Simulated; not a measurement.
# Cu started on an In site and Cu started on an In site, 3.37 Å apart on the ideal sites in bixbyite In2O3, 80 atoms, charge 0 (first site at 0.534, 0.500, 0.250 in fractions of the cell)

All numbers come from an electronic-structure code (PAW, plane waves, no spin–orbit coupling) at the single k point (¼, ¼, ¼) without its symmetry partners. The atoms were relaxed with PBEsol in a fixed cell; other functionals are single points on those atoms unless said otherwise. The valence top and gap of the host come from its small cell on a dense mesh, with the band extrema sought between the mesh points, lined up by the mean potential, PBEsol gap 1.04 eV, r²SCAN gap 1.65 eV.

Relaxed structure:

```xyz
80
Lattice="10.1614 0.0000 0.0000 0.0000 10.1614 0.0000 0.0000 0.0000 10.1614" Properties=species:S:1:pos:R:3 pbc="T T T"
In    2.6040    2.5449    2.5456
In    4.7382    0.0253    2.5157
In    0.3281    0.0053    7.6192
In    2.6195    4.7074    0.0367
In    7.5752    0.3994    0.0139
In    0.0040    2.5405    4.7432
In    0.0038    7.6265    0.3305
In    0.3651    5.0796    2.5336
In    2.5379    0.3288    5.0790
In    7.5885    5.4307    0.0059
In    2.5519    9.8346   10.1530
In    5.0715    2.5547    5.4275
In    5.4160    0.0257    7.6510
In    9.8091    0.0068    2.5318
In    7.5803    2.5865    2.5489
In    7.6042    4.7425    5.0575
In    2.5867    5.4104    5.0592
In    0.0051    7.6151    5.4023
In    0.0061    2.5527    9.8347
In    2.5830    7.5904    2.5125
In    5.0932    7.5826    4.6829
In    2.5643    2.5242    7.6736
In    4.7397    5.0605    7.6543
In    7.6145    7.6368    7.6061
In    2.5391    7.6097    7.6011
In    7.6039    7.6083    2.5040
In    7.5901    2.5625    7.6610
In    9.8238    5.0807    7.6193
In    7.6078    9.8212    5.0762
In    5.0720    7.6130    9.8149
Cu    5.0906    2.5743    0.4044
Cu    5.4595    5.0559    2.5198
O     3.9677    1.5432    3.9003
O     6.1321    3.5748    3.8576
O     1.1241    1.5696    6.2873
O     4.0551    3.9254    1.5994
O     3.9626    6.1156    3.4359
O     6.2042    1.2480    1.5462
O     1.5962    3.8732    3.9617
O     3.5091    3.8734    6.2529
O     1.5941    6.2627    1.1036
O     1.1813    3.5022    1.2128
O     1.2028    1.1219    3.5013
O     3.5639    1.2536    1.0617
O     6.1299    6.5911    1.2156
O     3.9696    8.6202    1.1817
O     8.5656    8.9865    1.1031
O     6.5704    3.9274    1.1488
O     8.9433    1.1334    8.6034
O     6.6420    1.2089    6.2285
O     8.5666    1.2111    3.9584
O     3.8779    1.1189    6.6573
O     9.0271    3.5171    6.2863
O     9.0185    1.6063    1.2124
O     8.9727    3.9676    3.5094
O     8.9741    6.2030    1.5486
O     1.1208    8.5931    8.9509
O     1.1961    6.1873    6.6276
O     1.2179    3.9645    8.6153
O     1.1610    6.6443    3.8704
O     6.2843    9.0550    3.4700
O     1.2011    9.0404    1.5606
O     3.5218    8.9412    3.9411
O     1.5629    8.9576    6.1891
O     3.5124    6.2648    9.0280
O     4.0310    3.4697    9.0762
O     6.1396    1.6370    9.0503
O     1.5470    1.1928    9.0546
O     9.0312    6.6555    8.9491
O     8.9613    9.0496    6.6359
O     6.6400    8.9858    9.0425
O     6.1873    8.5907    6.2484
O     3.9759    6.6334    6.2527
O     9.0331    8.5823    3.8669
O     6.2810    6.2151    8.5860
O     6.2767    3.9745    6.6450
O     3.8755    9.0301    8.5809
O     8.5734    6.2874    6.1668
O     6.6199    6.2132    3.8460
O     8.5892    3.8960    9.0736
```

Chemical potentials μ are those of reference phases of the elements at zero temperature by the same functional (the usual solids, diamond for C, grey Sn, and the molecules H2, N2, O2, F2, Cl2, Br2 and S8).

```csv
functional,E(defect) − E(host) − Σ nμ + q·E_VBM (eV),monopole (eV),alignment (eV),formation energy at E_F = VBM (eV),moment (μB),"wall time, shared host"
PBEsol,7.99,0.00,0.00,7.99,4.0,6.5 s on NVIDIA GB200 (relaxation)
r²SCAN,8.10,0.00,0.00,8.10,4.0,6.6 s on NVIDIA GB200
```

r²SCAN one-electron levels near the gap (the ten most localised at most), from the host's valence top:

```tsv
level (eV)	spin	filling	atoms sharing it	element of the atom with most weight
-0.13	down	1.00	27.4	spread
-0.13	up	1.00	32.7	spread
-0.07	down	1.00	26.0	spread
-0.03	down	1.00	28.4	spread
0.07	up	1.00	19.2	Cu
0.13	up	1.00	12.1	O
1.09	down	0.00	6.8	Cu
1.24	down	0.00	5.5	Cu
1.54	down	0.00	6.4	Cu
1.72	down	0.00	6.8	Cu
```

PBEsol tends to spread a hole over several anions where a hybrid would trap it on one, and single points on PBEsol atoms lack that distortion.

All elements are taken at their own reference at once; growth conditions shift these energies, within the limits that competing phases set.

One k point and a cell of this size can leave errors of several tenths of an eV in such numbers.

Both Cu atoms keep six oxygen neighbours at similar distances, and their octahedra share an edge. Replacing In(III) in the neutral cell makes each Cu formally Cu(III), d8. The moment of 4.0 μB fits two such centres with parallel spins, each with two holes in the σ-antibonding e_g-like shell. The empty spin-down levels at 1.09 and 1.24 eV fit this picture, but they spread over several atoms. The holes are therefore probably shared with oxygen, and a description as Cu(II) plus ligand holes is equally admissible.

These empty levels in the upper part of the gap suggest a deep electron trap rather than a source of mobile holes. In2O3 is usually n-type, so the pair would probably capture electrons and move towards Cu(II) or Cu(I). The large formation energy, 8.10 eV with r²SCAN, is in keeping with the loss of strong In–O bonds and the poor stability of Cu(III). Without an antiparallel spin state and an isolated Cu for comparison, neither ferromagnetic coupling nor binding of the pair is established.
